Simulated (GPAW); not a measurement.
# CuO (P6_3/mmc) in GPAW: further runs

One crystal, CuO, is run at these levels: LDA, PBE, vdW-DF-cx, optB88-vdW, PBEsol; tasks: single point.

Program: GPAW 26.7.0. These are calculated values, not measurements. Logs are shortened: lines on timing, memory, paths and dates and some standing lists are left out, and cuts for length are marked. The log counts tension as positive stress, the text compression.

## (1) Starting point

The structure is hexagonal, space group P6_3/mmc (No. 194). Conventional cell: a = 3.180 Å, b = 3.180 Å, c = 4.431 Å, α = 90.00°, β = 90.00°, γ = 120.00°. Cu (site symmetry -3m) has 6 O at 2.14 Å and 2 Cu at 2.22 Å as nearest neighbours. O (site symmetry -6m2) has 6 Cu at 2.14 Å as nearest neighbours.

Measurements of this composition are mostly on another form, of space group No. 15.

## (2) Single point, LDA

File run.py:

```python
from ase import Atoms
from ase.dft.bandgap import bandgap
from ase.io import write
from ase.units import GPa
from gpaw import GPAW, PW

atoms = Atoms(['Cu', 'Cu', 'O', 'O'],
              cell=[[3.1795331014, 0.0, 0.0],
                    [-1.5897665507, 2.753556438, 0.0],
                    [0.0, 0.0, 4.43149073]],
              scaled_positions=[[0.0, 0.0, 0.0],
                                [0.0, 0.0, 0.5],
                                [0.3333333333, 0.6666666667, 0.25],
                                [0.6666666667, 0.3333333333, 0.75]],
              pbc=True)

calc = GPAW(mode=PW(800),
            xc='LDA',
            kpts={'size': (8, 8, 5), 'gamma': True},
            occupations={'name': 'fermi-dirac', 'width': 0.05},
            nbands=33,
            convergence={'density': 1e-05, 'energy': 1e-05},
            maxiter=150,
            txt='gpaw.txt')
atoms.calc = calc
energy = atoms.get_potential_energy()
forces = atoms.get_forces()
stress = atoms.get_stress()
calc.write('gs.gpw')
write('result.traj', atoms)
print(f'Energy: {energy:.6f} eV')
print('Forces (eV/A):')
print(forces.round(4))
print('Stress (GPa):', (stress / GPa).round(3))
print('Fermi level:', round(calc.get_fermi_level(), 4), 'eV')
print(f'Gap: {bandgap(calc)[0]:.4f} eV, direct: {bandgap(calc, direct=True)[0]:.4f} eV')
```

Potentials or basis: the program's PAW data sets (release 1.2.1) made for this functional, pw.

Launch:

```console
> OMP_NUM_THREADS=1 python run.py
```

gpaw.txt:

```text
__  _  _
 | _ |_)|_||  |
 |__||  | ||/\| - 26.7.0

Input parameters:
  mode=PW(ecut=800.0),
  convergence={'density': 1e-05, 'energy': 1e-05},
  kpts=MonkhorstPack(size=(8, 8, 5), gamma=True),
  maxiter=150,
  nbands=33,
  occupations=Occupations(name='fermi-dirac', width=0.05),
  xc=XC(name='LDA')

Diagonalizing LCAO Hamiltonian
Converting LCAO to pw mode

            O

       Cu
         O

       Cu

Atoms  # Å, Bohr magnetons
|   | symbol |         x |        y |        z |    initial magnetic moments |
|---|--------|-----------|----------|----------|-----------------------------|
| 0 |     Cu |  0.000000 | 0.000000 | 0.000000 | ( 0.0000,  0.0000,  0.0000) |
| 1 |     Cu |  0.000000 | 0.000000 | 2.215745 | ( 0.0000,  0.0000,  0.0000) |
| 2 |      O | -0.000000 | 1.835704 | 1.107873 | ( 0.0000,  0.0000,  0.0000) |
| 3 |      O |  1.589767 | 0.917852 | 3.323618 | ( 0.0000,  0.0000,  0.0000) |

Unit cell  # Å
| periodic |         x |        y |        z |  lengths |     angles |
|----------|-----------|----------|----------|----------|------------|
|      yes |  3.179533 | 0.000000 | 0.000000 | 3.179533 |  90.000000 |
|      yes | -1.589767 | 2.753556 | 0.000000 | 3.179533 |  90.000000 |
|      yes |  0.000000 | 0.000000 | 4.431491 | 4.431491 | 120.000000 |

Number of symmetries: 12
Symmetry operations  # r_c * U_cc + t_c -> r_c
|    | kind |            matrix            |
|----|------|------------------------------|
|  0 |  σ   |  1, 1, 0,  0,-1, 0,  0, 0, 1 |
|  1 |  S6  |  1, 1, 0, -1, 0, 0,  0, 0,-1 |
|  2 |  E   |  1, 0, 0,  0, 1, 0,  0, 0, 1 |
|  3 |  C2  |  1, 0, 0, -1,-1, 0,  0, 0,-1 |
|  4 |  C2  |  0, 1, 0,  1, 0, 0,  0, 0,-1 |
|  5 |  C3  |  0, 1, 0, -1,-1, 0,  0, 0, 1 |
|  6 |  S6  |  0,-1, 0,  1, 1, 0,  0, 0,-1 |
|  7 |  σ   |  0,-1, 0, -1, 0, 0,  0, 0, 1 |
|  8 |  σ   | -1, 0, 0,  1, 1, 0,  0, 0, 1 |
|  9 |  i   | -1, 0, 0,  0,-1, 0,  0, 0,-1 |
| 10 |  C3  | -1,-1, 0,  1, 0, 0,  0, 0, 1 |
| 11 |  C2  | -1,-1, 0,  0, 1, 0,  0, 0,-1 |

BZ-sampling:
  Number of BZ points: 320
  Number of IBZ points: 40

  Monkhorst-Pack size: [8, 8, 5]
  Monkhorst-Pack shift: [0.0625, 0.0625, 0.0]

K-points  # in reciprocal-cell coordinates
|     |                                coordinates |     weight |
|-----|--------------------------------------------|------------|
|   0 | (  0.00000000,   0.00000000,   0.00000000) | 0.00312500 |
|   1 | (  0.00000000,   0.00000000,   0.20000000) | 0.00625000 |
|   2 | (  0.00000000,   0.00000000,   0.40000000) | 0.00625000 |
|   3 | (  0.12500000,   0.00000000,  -0.40000000) | 0.01875000 |
|   4 | (  0.12500000,   0.00000000,  -0.20000000) | 0.01875000 |
|   5 | (  0.12500000,   0.00000000,   0.00000000) | 0.01875000 |
|   6 | (  0.12500000,   0.00000000,   0.20000000) | 0.01875000 |
|   7 | (  0.12500000,   0.00000000,   0.40000000) | 0.01875000 |
|   8 | (  0.25000000,  -0.12500000,   0.00000000) | 0.01875000 |
|   9 | (  0.25000000,  -0.12500000,   0.20000000) | 0.03750000 |
| ... |                                            |            |
|  39 | (  0.50000000,   0.50000000,   0.40000000) | 0.01875000 |

Plane wave coefficients: 2025
Cutoff: 800.0 eV

Spin-components: 1 (collinear spins)
Bands:           33
Projectors:      22
Spin-degeneracy: 2
Datatype:        complex128

Parallelization:
  kpt:    1
  domain: 1
  band:   1

Density:
  Valence electrons: 34.0
  Components: 1
  Grid points: [21 21 30]
  Charge: 0.0  # |e|

Potential:
  Grid points: [21 21 30]

species:
  Cu:
    name:    Copper
    Z:       29.0
    valence: 11
    core:    18
    charge:  0.0  # [|e|]
    compensation charges:
      type: gauss
      rc: 0.33  # [Å]
      lmax: 2
    cutoffs:
      filter: 2.06  # [Å]
      core: 2.43  # [Å]
    projectors
    | kind |    occ | energy [eV] | rcut [Å] |
    |------|--------|-------------|----------|
    |   4s |  1.000 |      -4.857 |    1.164 |
    |   4p |  0.000 |      -0.783 |    1.164 |
    |   3d | 10.000 |      -5.324 |    1.058 |
    |    s |        |      22.354 |    1.164 |
    |    p |        |      26.429 |    1.164 |
    |    d |        |      21.887 |    1.058 |

    Using partial waves for Cu as LCAO basis

  O:
    name:    Oxygen
    Z:       8.0
    valence: 6
    core:    2
    charge:  0.0  # [|e|]
    compensation charges:
      type: gauss
      rc: 0.21  # [Å]
      lmax: 2
    cutoffs:
      filter: 1.17  # [Å]
      core: 0.83  # [Å]
    projectors
    | kind |    occ | energy [eV] | rcut [Å] |
    |------|--------|-------------|----------|
    |   2s |  2.000 |     -23.752 |    0.688 |
    |   2p |  4.000 |      -9.195 |    0.598 |
    |    s |        |       3.459 |    0.688 |
    |    p |        |      18.016 |    0.598 |
    |    d |        |       0.000 |    0.619 |

    Using partial waves for O as LCAO basis

Reference energy: -93958.010232  # eV

eigensolver:
  PPCG
  Converge bands: occupied
  niter=2

density mixing:
  MSR1-Mixer
  Pratt-step length: 0.05
  Maximum mixing coefficient: 0.75
  Old densities: 10
  SVD Regularization: 0.005
  Good broyden scale: 1.0
  Trust region scale: 1.0
  Backstep threshold: 4.0
  History deletion threshold: 6.0
  Fourier metric: weight=20.0, sigma=0.015

occupation numbers:
  Fermi-Dirac:
    width: 0.0500  # eV

poisson solver:
  ecut: 6400.0  # eV

xc functional:
  name: None

convergence criteria:
[... 6 lines left out ...]
|iter     | |      energy | eigst |  dens |
|---------|-|-------------|-------|-------|
|iter:   1| |  -27.574325 | +0.19 |       |
|iter:   2| |  -25.214482 | -1.68 | -0.90 |
|iter:   3| |  -22.263358 | -1.06 | -1.00 |
|iter:   4| |  -22.175807 | -2.86 | -1.58 |
|iter:   5| |  -22.197894 | -2.81 | -1.76 |
|iter:   6| |  -22.128634 | -3.08 | -1.87 |
|iter:   7| |  -22.125695 | -4.18 | -2.46 |
|iter:   8| |  -22.125578 | -5.74 | -2.95 |
|iter:   9| |  -22.125558c| -6.04 | -3.34 |
|iter:  10| |  -22.125561c| -7.18 | -4.03 |
|iter:  11| |  -22.125561c| -8.30c| -4.58 |
|iter:  12| |  -22.125561c| -8.74c| -5.38c|

Converged in 12 steps
Energy contributions relative to reference atoms: (reference = -93958.010232)

Energy contributions:
  Kinetic:          -1.573563
  Coulomb:          -3.464920
  Zero:              0.552950
  External:          0.000000
  Xc:              -17.623488
  Entropy:          -0.033078
  Spinorbit:         0.000000
  ----------------------------
  Free energy:     -22.142100
  Extrapolated:    -22.125561

dipole moment: (-6.899747, -11.950713, -9.616559)  # |e|*Ang

Fermi level: 6.142
Eigenvalues  # (at kpt = [0.000, 0.000, 0.000])
| band index |      eig [eV] | occ [0-2] |
|------------|---------------|-----------|
|          0 |       -12.814 |     2.000 |
|        ... |               |           |
|          8 |         3.645 |     2.000 |
|          9 |         3.645 |     2.000 |
|         10 |         3.866 |     2.000 |
|         11 |         3.866 |     2.000 |
|         12 |         4.575 |     2.000 |
|         13 |         4.649 |     2.000 |
[... 8 lines left out ...]
|         22 |        18.195 |     0.000 |
|         23 |        23.646 |     0.000 |
|        ... |               |           |
|         32 |        30.913 |     0.000 |

No gap
No difference between direct/indirect transitions

Forces  # eV/Ang
|        x |       y |        z |
|----------|---------|----------|
|  0.00000 | 0.00000 |  0.00000 |  # Cu   0
| -0.00000 | 0.00000 |  0.00000 |  # Cu   1
|  0.00000 | 0.00000 | -0.00001 |  # O    2
| -0.00000 | 0.00000 |  0.00001 |  # O    3

Stress tensor  # eV/Ang^3
|         x |         y |         z |
|-----------|-----------|-----------|
|  0.147543 | -0.000000 |  0.000000 |
| -0.000000 |  0.147543 |  0.000000 |
|  0.000000 |  0.000000 | -0.128658 |

# Writing to gs.gpw (mode='')
```

stdout:

```text
Energy: -22.125561 eV
Forces (eV/A):
[[ 0.  0.  0.]
 [-0.  0.  0.]
 [ 0.  0. -0.]
 [-0.  0.  0.]]
Stress (GPa): [ 23.639  23.639 -20.613   0.      0.     -0.   ]
Fermi level: 6.1421 eV
Gap: 0.0000 eV, direct: 0.0000 eV
```

Wall time 55 s (1 thread of Arm Neoverse V2, shared host); peak memory 0.2 GiB.

What came out:

| Property | Result |
| --- | --- |
| Free energy | -22.1421 eV |
| Pressure | -8.9 GPa |
| Band gap on the k mesh | none (metal or under the smearing width) |

Stress tensor (GPa, compression positive):
```
-23.64   0.00   0.00
  0.00 -23.64   0.00
  0.00   0.00  20.61
```

Levels at points of the mesh, in eV from the Fermi level:
| k point | band 13 | band 14 | band 15 | band 16 | band 17 | band 18 | band 19 | band 20 | band 21 | band 22 |
| --- | --- | --- | --- | --- | --- | --- | --- | --- | --- | --- |
| (0.00, 0.00, 0.00) | -1.57 | -1.49 | -1.49 | -0.13 | 0.58 | 0.58 | 1.38 | 4.93 | 11.22 | 12.05 |
| (0.50, 0.50, 0.00) | -1.88 | -1.69 | -1.51 | -1.26 | 0.34 | 0.47 | 6.55 | 6.64 | 9.52 | 9.73 |

Caveat: with this Cu data set, volumes or pressures lay over 1.5 % or 2 GPa off other programs in two to four cells of ten; the run has no spin polarisation; semilocal functionals often make such compounds metallic where correlation or magnetic order opens a gap, which also shifts bond lengths. With open d or f shells a metallic result of LDA can be an artefact of self-interaction; +U or a hybrid may open a gap.

## (3) Single point, PBE

run.py, as its differences from that of step 2:

```diff
@@ -17,3 +17,3 @@
 calc = GPAW(mode=PW(800),
-            xc='LDA',
+            xc='PBE',
             kpts={'size': (8, 8, 5), 'gamma': True},
```

Potentials or basis: GPAW PAW data sets (gpaw-data 1.2.1), pw.

Launch:

```console
> OMP_NUM_THREADS=1 python run.py
```

gpaw.txt:

```text
__  _  _
 | _ |_)|_||  |
 |__||  | ||/\| - 26.7.0

Input parameters:
  mode=PW(ecut=800.0),
  convergence={'density': 1e-05, 'energy': 1e-05},
  kpts=MonkhorstPack(size=(8, 8, 5), gamma=True),
  maxiter=150,
  nbands=33,
  occupations=Occupations(name='fermi-dirac', width=0.05),
  xc=XC(name='PBE')

Diagonalizing LCAO Hamiltonian
Converting LCAO to pw mode

            O

       Cu
         O

       Cu

Atoms  # Å, Bohr magnetons
|   | symbol |         x |        y |        z |    initial magnetic moments |
|---|--------|-----------|----------|----------|-----------------------------|
| 0 |     Cu |  0.000000 | 0.000000 | 0.000000 | ( 0.0000,  0.0000,  0.0000) |
| 1 |     Cu |  0.000000 | 0.000000 | 2.215745 | ( 0.0000,  0.0000,  0.0000) |
| 2 |      O | -0.000000 | 1.835704 | 1.107873 | ( 0.0000,  0.0000,  0.0000) |
| 3 |      O |  1.589767 | 0.917852 | 3.323618 | ( 0.0000,  0.0000,  0.0000) |

Unit cell  # Å
| periodic |         x |        y |        z |  lengths |     angles |
|----------|-----------|----------|----------|----------|------------|
|      yes |  3.179533 | 0.000000 | 0.000000 | 3.179533 |  90.000000 |
|      yes | -1.589767 | 2.753556 | 0.000000 | 3.179533 |  90.000000 |
|      yes |  0.000000 | 0.000000 | 4.431491 | 4.431491 | 120.000000 |

Number of symmetries: 12
Symmetry operations  # r_c * U_cc + t_c -> r_c
|    | kind |            matrix            |
|----|------|------------------------------|
|  0 |  σ   |  1, 1, 0,  0,-1, 0,  0, 0, 1 |
|  1 |  S6  |  1, 1, 0, -1, 0, 0,  0, 0,-1 |
|  2 |  E   |  1, 0, 0,  0, 1, 0,  0, 0, 1 |
|  3 |  C2  |  1, 0, 0, -1,-1, 0,  0, 0,-1 |
[... 142 lines left out ...]
|---------|-|-------------|-------|-------|
|iter:   1| |  -23.976218 | +0.10 |       |
|iter:   2| |  -21.585730 | -1.85 | -0.89 |
|iter:   3| |  -18.522860 | -1.24 | -0.98 |
|iter:   4| |  -18.438346 | -2.94 | -1.56 |
|iter:   5| |  -18.522425 | -2.82 | -1.75 |
|iter:   6| |  -18.410832 | -3.08 | -1.75 |
|iter:   7| |  -18.405850 | -4.04 | -2.33 |
|iter:   8| |  -18.405805 | -5.38 | -2.85 |
|iter:   9| |  -18.405820c| -5.82 | -3.24 |
|iter:  10| |  -18.405824c| -6.91 | -3.75 |
|iter:  11| |  -18.405823c| -8.02c| -4.40 |
|iter:  12| |  -18.405823c| -8.20c| -5.08c|

Converged in 12 steps
Energy contributions relative to reference atoms: (reference = -94124.608285)

Energy contributions:
  Kinetic:           6.684303
  Coulomb:         -10.512262
  Zero:              0.598235
  External:          0.000000
  Xc:              -15.159438
  Entropy:          -0.033321
  Spinorbit:         0.000000
  ----------------------------
  Free energy:     -18.422483
  Extrapolated:    -18.405823

dipole moment: (-6.851698, -11.867489, -9.549590)  # |e|*Ang

Fermi level: 6.602
Eigenvalues  # (at kpt = [0.000, 0.000, 0.000])
| band index |      eig [eV] | occ [0-2] |
|------------|---------------|-----------|
|          0 |       -12.638 |     2.000 |
|        ... |               |           |
|          8 |         4.075 |     2.000 |
|          9 |         4.075 |     2.000 |
|         10 |         4.362 |     2.000 |
|         11 |         4.362 |     2.000 |
|         12 |         4.985 |     2.000 |
|         13 |         5.124 |     2.000 |
[... 8 lines left out ...]
|         22 |        18.822 |     0.000 |
|         23 |        24.269 |     0.000 |
|        ... |               |           |
|         32 |        31.536 |     0.000 |

No gap
No difference between direct/indirect transitions

Forces  # eV/Ang
|        x |        y |        z |
|----------|----------|----------|
| -0.00000 |  0.00000 |  0.00000 |  # Cu   0
|  0.00000 | -0.00000 |  0.00000 |  # Cu   1
|  0.00000 |  0.00000 | -0.00004 |  # O    2
| -0.00000 | -0.00000 |  0.00004 |  # O    3

Stress tensor  # eV/Ang^3
|         x |         y |         z |
|-----------|-----------|-----------|
|  0.051572 | -0.000000 |  0.000000 |
| -0.000000 |  0.051572 | -0.000000 |
|  0.000000 | -0.000000 | -0.244571 |

# Writing to gs.gpw (mode='')
```

stdout:

```text
Energy: -18.405823 eV
Forces (eV/A):
[[-0.  0.  0.]
 [ 0. -0.  0.]
 [ 0.  0. -0.]
 [-0. -0.  0.]]
Stress (GPa): [  8.263   8.263 -39.185  -0.      0.     -0.   ]
Fermi level: 6.6024 eV
Gap: 0.0000 eV, direct: 0.0000 eV
```

Wall time 56 s (1 thread of Arm Neoverse V2, shared host); peak memory 0.2 GiB.

Results:

```yaml
Free_energy: -18.4225 eV
Pressure: 7.6 GPa
Band_gap_on_the_k_mesh: none (metal or under the smearing width)
```

Caveat: with this Cu data set, volumes or pressures lay over 1.5 % or 2 GPa off other programs in two to four cells of ten; the run has no spin polarisation; semilocal functionals often make such compounds metallic where correlation or magnetic order opens a gap, which also shifts bond lengths.

## (4) Single point, vdW-DF-cx

run.py, as its differences from that of step 3:

```diff
@@ -3,3 +3,2 @@
 from ase.io import write
-from ase.units import GPa
 from gpaw import GPAW, PW
@@ -17,3 +16,3 @@
 calc = GPAW(mode=PW(800),
-            xc='PBE',
+            xc={'name': 'vdW-DF-cx', 'backend': 'libvdwxc'},
             kpts={'size': (8, 8, 5), 'gamma': True},
@@ -27,3 +26,2 @@
 forces = atoms.get_forces()
-stress = atoms.get_stress()
 calc.write('gs.gpw')
@@ -33,3 +31,2 @@
 print(forces.round(4))
-print('Stress (GPa):', (stress / GPa).round(3))
 print('Fermi level:', round(calc.get_fermi_level(), 4), 'eV')
```

Potentials or basis: GPAW PAW data sets (gpaw-data 1.2.1), pw.

Launch:

```console
> OMP_NUM_THREADS=1 python run.py
```

gpaw.txt:

```text
__  _  _
 | _ |_)|_||  |
 |__||  | ||/\| - 26.7.0

Input parameters:
  mode=PW(ecut=800.0),
  convergence={'density': 1e-05, 'energy': 1e-05},
  kpts=MonkhorstPack(size=(8, 8, 5), gamma=True),
  maxiter=150,
  nbands=33,
  occupations=Occupations(name='fermi-dirac', width=0.05),
  xc=XC(name='vdW-DF-cx', backend='libvdwxc')

Diagonalizing LCAO Hamiltonian
Converting LCAO to pw mode

            O

       Cu
         O

       Cu

Atoms  # Å, Bohr magnetons
|   | symbol |         x |        y |        z |    initial magnetic moments |
|---|--------|-----------|----------|----------|-----------------------------|
| 0 |     Cu |  0.000000 | 0.000000 | 0.000000 | ( 0.0000,  0.0000,  0.0000) |
| 1 |     Cu |  0.000000 | 0.000000 | 2.215745 | ( 0.0000,  0.0000,  0.0000) |
| 2 |      O | -0.000000 | 1.835704 | 1.107873 | ( 0.0000,  0.0000,  0.0000) |
[... 168 lines left out ...]
|iter:   5| |   29.970946 | -2.86 | -1.75 |
|iter:   6| |   30.057848 | -3.16 | -1.79 |
|iter:   7| |   30.062596 | -4.17 | -2.32 |
|iter:   8| |   30.062663 | -5.14 | -2.81 |
|iter:   9| |   30.062651c| -5.87 | -3.27 |
|iter:  10| |   30.062647c| -6.94 | -3.84 |
|iter:  11| |   30.062648c| -8.10c| -4.46 |
|iter:  12| |   30.062648c| -8.49c| -5.21c|

Converged in 12 steps
Energy contributions relative to reference atoms: (reference = -94124.608285)

Energy contributions:
  Kinetic:          10.181693
  Coulomb:         -13.621683
  Zero:              0.546895
  External:          0.000000
  Xc:               32.972399
  Entropy:          -0.033312
  Spinorbit:         0.000000
  ----------------------------
  Free energy:      30.045992
  Extrapolated:     30.062648

dipole moment: (-6.831616, -11.832706, -9.521601)  # |e|*Ang

Fermi level: 6.450
Eigenvalues  # (at kpt = [0.000, 0.000, 0.000])
| band index |      eig [eV] | occ [0-2] |
|------------|---------------|-----------|
|          0 |       -12.638 |     2.000 |
|        ... |               |           |
|          8 |         3.960 |     2.000 |
|          9 |         3.960 |     2.000 |
|         10 |         4.197 |     2.000 |
|         11 |         4.197 |     2.000 |
|         12 |         4.862 |     2.000 |
|         13 |         4.954 |     2.000 |
[... 8 lines left out ...]
|         22 |        18.707 |     0.000 |
|         23 |        24.118 |     0.000 |
|        ... |               |           |
|         32 |        31.329 |     0.000 |

No gap
No difference between direct/indirect transitions

Forces  # eV/Ang
|        x |       y |        z |
|----------|---------|----------|
|  0.00000 | 0.00000 |  0.00000 |  # Cu   0
| -0.00000 | 0.00000 |  0.00000 |  # Cu   1
|  0.00000 | 0.00000 | -0.00003 |  # O    2
| -0.00000 | 0.00000 |  0.00003 |  # O    3

# Writing to gs.gpw (mode='')
```

Wall time 59 s (1 thread of Arm Neoverse V2, shared host); peak memory 0.22 GiB.

What came out:

| Property | Result |
| --- | --- |
| Free energy | 30.0460 eV |
| Band gap on the k mesh | none (metal or under the smearing width) |

Caveat: the PAW data sets were made with another functional, which shifts forces and pressure a little; the run has no spin polarisation; semilocal functionals often make such compounds metallic where correlation or magnetic order opens a gap, which also shifts bond lengths.

## (5) Single point, optB88-vdW

run.py, as its differences from that of step 4:

```diff
@@ -16,3 +16,3 @@
 calc = GPAW(mode=PW(800),
-            xc={'name': 'vdW-DF-cx', 'backend': 'libvdwxc'},
+            xc={'name': 'optB88-vdW', 'backend': 'libvdwxc'},
             kpts={'size': (8, 8, 5), 'gamma': True},
@@ -22,2 +22,3 @@
             maxiter=150,
+            legacy_gpaw=True,
             txt='gpaw.txt')
```

Launch:

```console
> OMP_NUM_THREADS=1 python run.py
```

Wall time 47 s (1 thread of Arm Neoverse V2, shared host); peak memory 0.25 GiB.

The run converged. Its results:

```yaml
Free_energy: -66.4401 eV
Band_gap_on_the_k_mesh: none (metal or under the smearing width)
```

Levels at points of the mesh, in eV from the Fermi level:
```
           k point  band 13  band 14  band 15  band 16  band 17  band 18  band 19  band 20  band 21  band 22
(0.00, 0.00, 0.00)    -1.57    -1.51    -1.51    -0.17     0.57     0.57     1.62     5.31    11.46    12.40
(0.50, 0.50, 0.00)    -1.88    -1.73    -1.54    -1.27     0.32     0.46     6.84     6.90     9.82    10.04
```

Caveat: the PAW data sets were made with another functional, which shifts forces and pressure a little; the run has no spin polarisation; semilocal functionals often make such compounds metallic where correlation or magnetic order opens a gap, which also shifts bond lengths.

(Part 1 of 2 ends here.)
